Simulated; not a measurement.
**C started on an Sb site in zincblende GaSb, 64 atoms, charge +1**

Theory: DFT, PBEsol, PAW, plane waves.

Command:

```sh
dft run in.yaml --threads 8 --pin off --max-ram 118750MiB --runs-dir r --events-out ev --progress --plain --backend cuda --devices 0,
```

The input less its lattice and atoms:

```yaml
crystal:
  symmetry: { detect: false }
kpoints:
  mp_grid: { grid: [1, 1, 1], shift: [0.25, 0.25, 0.25] }
hamiltonian:
  xc: pbesol
total_charge: 1
scf:
  occupations: { method: fermi_dirac, width: 0.01 }
relax:
  f_tol: 0.03
  max_steps: 80
  escape_saddle: false
  adjacent_minimum: "off"
output:
  forces: true
  eigenvalues: true
  populations: true
  charged_corrections: { epsilon: 15.7 }
```

Start:

```xyz
64
Lattice="12.2268 0.0000 0.0000 0.0000 12.2268 0.0000 0.0000 0.0000 12.2268" Properties=species:S:1:pos:R:3 pbc="T T T"
Ga   12.2068   12.2076   12.2160
Ga    0.0057    0.0096    6.1459
Ga    0.0135    6.1222    0.0038
Ga    0.0115    6.1137    6.1405
Ga    6.1277    0.0103   12.2238
Ga    6.1231   12.1855    6.1059
Ga    6.1151    6.1011    0.0036
Ga    6.1391    6.1372    6.0925
Ga    3.0514    3.0548    0.0040
Ga    3.0354    3.0614    6.0797
Ga    3.0682    9.2027    0.0190
Ga    3.0416    9.1562    6.1106
Ga    9.1788    3.0772   12.2154
Ga    9.1626    3.0455    6.1179
Ga    9.1644    9.1530    0.0456
Ga    9.1624    9.1965    6.1215
Ga    3.0732    0.0065    3.0379
Ga    3.0413    0.0263    9.1839
Ga    3.0548    6.1051    3.0694
Ga    3.0693    6.1247    9.1585
Ga    9.1535    0.0352    3.0534
Ga    9.1313    0.0156    9.1930
Ga    9.1872    6.0972    3.0457
Ga    9.1758    6.0609    9.1612
Ga    0.0270    3.0780    3.0420
Ga   12.2156    3.0427    9.1492
Ga   12.2155    9.1870    3.0511
Ga    0.0112    9.1769    9.1408
Ga    6.1265    3.0617    3.0906
Ga    6.1148    3.0616    9.1493
Ga    6.0922    9.1726    3.0671
Ga    6.1187    9.1804    9.2007
Sb    1.5292    1.5145    1.5425
Sb    1.5337    1.5490    7.6618
Sb    1.5413    7.6381    1.5703
Sb    1.5603    7.6774    7.6635
Sb    7.6711    1.5206    1.5344
Sb    7.6254    1.5721    7.6104
Sb    7.6573    7.6325    1.5298
Sb    4.5834    4.6276    1.5162
Sb    4.5821    4.6316    7.6526
Sb    4.5921   10.7014    1.5382
Sb    4.5656   10.7077    7.6391
Sb   10.6637    4.5887    1.5415
Sb   10.7205    4.6164    7.6350
Sb   10.7314   10.6908    1.5611
Sb   10.7030   10.6964    7.6415
Sb    4.6021    1.5257    4.5743
Sb    4.5938    1.5497   10.6926
Sb    4.5618    7.6523    4.5880
Sb    4.5877    7.6373   10.7013
Sb   10.6918    1.5595    4.5949
Sb   10.7228    1.5495   10.7010
Sb   10.6993    7.6260    4.6013
Sb   10.7114    7.6350   10.7081
Sb    1.5398    4.5989    4.6038
Sb    1.5338    4.5960   10.7309
Sb    1.5455   10.7158    4.5552
Sb    1.4674   10.6977   10.6993
Sb    7.6302    4.5533    4.6058
Sb    7.6408    4.5679   10.6798
Sb    7.6326   10.7255    4.5624
Sb    7.6464   10.7224   10.7118
C     7.6560    7.6366    7.6265
```

Steps:

| step | energy less the first (eV) | largest force component (eV/Å) |
| --- | --- | --- |
| start | 0.000 | 1.524 |
| 1 | -1.668 | 1.147 |
| 2 | -2.944 | 0.746 |
| 3 | -3.687 | 0.174 |
| 4 | -3.746 | 0.164 |
| 5 | -3.785 | 0.015 |

A structure on the way, about -2.94 eV from the start:

```
Ga Sb C
1.0
    12.22679    0.00000    0.00000
     0.00000   12.22679    0.00000
     0.00000    0.00000   12.22679
Ga Sb C
32 31 1
Cartesian
  12.2138 12.2264 0.0063
  12.2253 0.0021 6.1308
  12.2261 6.1286 0.0089
  0.0115 6.1318 6.1320
  6.1237 0.0073 12.2239
  6.1116 12.2063 6.1155
  6.1217 6.1120 12.2204
  6.3559 6.3608 6.3354
  3.0604 3.0612 0.0122
  3.0742 3.0721 6.1145
  3.0620 9.1874 0.0033
  3.0597 9.1846 6.1088
  9.1751 3.0744 12.2146
  9.1811 3.0726 6.1218
  9.1804 9.1717 0.0158
  8.9500 8.9688 6.3319
  3.0732 0.0102 3.0555
  3.0555 0.0039 9.1924
  3.0705 6.1177 3.0783
  3.0696 6.1192 9.1838
  9.1781 0.0143 3.0721
  9.1586 0.0146 9.1794
  9.1740 6.1058 3.0821
  8.9720 6.3080 8.9691
  0.0120 3.0749 3.0582
  12.2241 3.0779 9.1729
  12.2194 9.1711 3.0839
  12.2092 9.1740 9.1657
  6.1225 3.0732 3.0690
  6.1017 3.0777 9.1555
  6.1074 9.1694 3.0712
  6.3190 8.9808 8.9861
  1.5231 1.5194 1.5208
  1.5353 1.5406 7.6407
  1.5352 7.6462 1.5405
  1.5386 7.6529 7.6484
  7.6478 1.5412 1.5227
  7.6288 1.5318 7.6259
  7.6391 7.6310 1.5363
  4.5863 4.5886 1.5306
  4.6152 4.6353 7.6130
  4.5952 10.7046 1.5221
  4.5993 10.6707 7.6557
  10.6951 4.5873 1.5221
  10.6774 4.6156 7.6430
  10.6957 10.6994 1.5421
  10.6542 10.6777 7.6283
  4.5923 1.5265 4.5826
  4.5893 1.5368 10.6934
  4.6091 7.6329 4.6166
  4.6130 7.6545 10.6763
  10.7080 1.5395 4.5849
  10.6988 1.5350 10.6912
  10.6688 7.6484 4.6216
  10.6660 7.6256 10.6654
  1.5290 4.5937 4.5887
  1.5264 4.5876 10.6989
  1.5284 10.7102 4.5764
  1.5105 10.6934 10.6935
  7.6316 4.6122 4.6213
  7.6460 4.6057 10.6557
  7.6529 10.6723 4.5961
  7.6349 10.6694 10.6807
  7.6482 7.6344 7.6078
```

End:

```
Ga Sb C
1.0
    12.22679    0.00000    0.00000
     0.00000   12.22679    0.00000
     0.00000    0.00000   12.22679
Ga Sb C
32 31 1
Cartesian
  12.2259 0.0045 0.0079
  12.1885 12.1956 6.1288
  12.1843 6.1325 12.1953
  12.2024 6.1207 6.1253
  6.1278 12.1894 12.1927
  6.1137 12.2069 6.1260
  6.1167 6.1229 12.2106
  6.4497 6.4585 6.4622
  3.0627 3.0673 0.0174
  3.1071 3.1135 6.1489
  3.1077 9.1618 12.1851
  3.0767 9.1907 6.1299
  9.1562 3.1144 12.1839
  9.1818 3.0835 6.1305
  9.1694 9.1734 12.1994
  8.8336 8.8397 6.4439
  3.0642 0.0142 3.0675
  3.1034 12.1877 9.1651
  3.1075 6.1451 3.1185
  3.0745 6.1230 9.1932
  9.1583 12.1867 3.1145
  9.1728 12.1981 9.1765
  9.1772 6.1260 3.0852
  8.8317 6.4470 8.8387
  0.0063 3.0697 3.0668
  12.1824 3.1101 9.1643
  12.1818 9.1638 3.1132
  12.1897 9.1792 9.1768
  6.1388 3.1142 3.1173
  6.1151 3.0804 9.1885
  6.1182 9.1835 3.0823
  6.4425 8.8376 8.8381
  1.5290 1.5317 1.5255
  1.5294 1.5314 7.6450
  1.5296 7.6503 1.5223
  1.5296 7.6439 7.6357
  7.6475 1.5307 1.5217
  7.6431 1.5304 7.6354
  7.6443 7.6453 1.5214
  4.5985 4.6013 1.5306
  4.6923 4.6956 7.6319
  4.5903 10.6955 1.5237
  4.6884 10.6029 7.6663
  10.6910 4.5929 1.5247
  10.6006 4.6906 7.6665
  10.6851 10.6873 1.5197
  10.5958 10.5980 7.5863
  4.5983 1.5367 4.5945
  4.5883 1.5306 10.6922
  4.6919 7.6394 4.6868
  4.6925 7.6645 10.5912
  10.6935 1.5348 4.5824
  10.6873 1.5280 10.6817
  10.5979 7.6695 4.6846
  10.5960 7.6033 10.5864
  1.5338 4.5996 4.5937
  1.5283 4.5893 10.6934
  1.5317 10.6976 4.5817
  1.5261 10.6886 10.6817
  7.6357 4.6938 4.6865
  7.6601 4.6944 10.5890
  7.6640 10.5980 4.6852
  7.6055 10.5967 10.5867
  7.6515 7.6542 7.6461
```

The run converged.

Time: 15 s of wall time on one NVIDIA GB300 with 8 processor threads, on a host shared with other runs; peak host memory 2.4 GiB.

**Question.** How much energy did the relaxation gain, and which atom moved most?

**Answer.** 3.79 eV in 5 steps, from a start with small random displacements; atom 24 (Ga) moved 0.61 Å, the median atom 0.06 Å (drift of the whole cell removed).

The run had no spin, and a state with a moment may lie lower. The one k point has no symmetry partners, which can distort the end along one axis.
